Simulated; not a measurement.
Theory: DFT PBE, scalar-relativistic, plane waves, PAW. Cutoff 420 eV, Γ-centred meshes of about 0.25 Å⁻¹ or finer for metals and 0.3 Å⁻¹ for insulators (2π included), Gaussian smearing. No spin polarisation.

A search over trial structures of In₃PN₂ gave this relaxed cell.

```
CELL_PARAMETERS angstrom
-1.88261 5.68661 2.66513
1.88261 -5.68661 2.66513
1.88261 5.68661 -2.66513
ATOMIC_POSITIONS crystal
In 0.96706 0.15249 0.81457
In 0.33792 0.15249 0.18543
In 0.56767 0.06767 0.50000
P 0.88115 0.88115 0.00000
N 0.20414 0.87587 0.32827
N 0.54760 0.87587 0.67173
```

Question: Is this structure dynamically stable?

Answer: As far as tested, yes. The phonons at Γ show no imaginary mode. (Phonon run: 10×10×10 k mesh, Gaussian smearing of 0.10 eV.) After random moves of the atoms it relaxes back. Other q points weren't tested. The optical modes at Γ run from 78 to 504 cm⁻¹. In on a site of symmetry m is surrounded by 3 N at 2.19–2.23 Å and 1 P at 2.56 Å; In on a site of symmetry mm2 has 2 N at 2.20 Å and 2 P at 2.52 Å; P is surrounded by 4 In at 2.52–2.56 Å; N is surrounded by 4 In at 2.19–2.23 Å.

Phonons of metals hang on the k mesh and the smearing.

Wall times, where recorded: PBE cell relaxation (6 atoms), 8.4 min on one thread; PBE phonon run, 26 min on 3 threads. They ran on Intel Xeon at 2.5 GHz (Skylake/Cascade Lake). Each time covers all that its run computed. The hosts were shared, so the times are rough. The program was a development build.
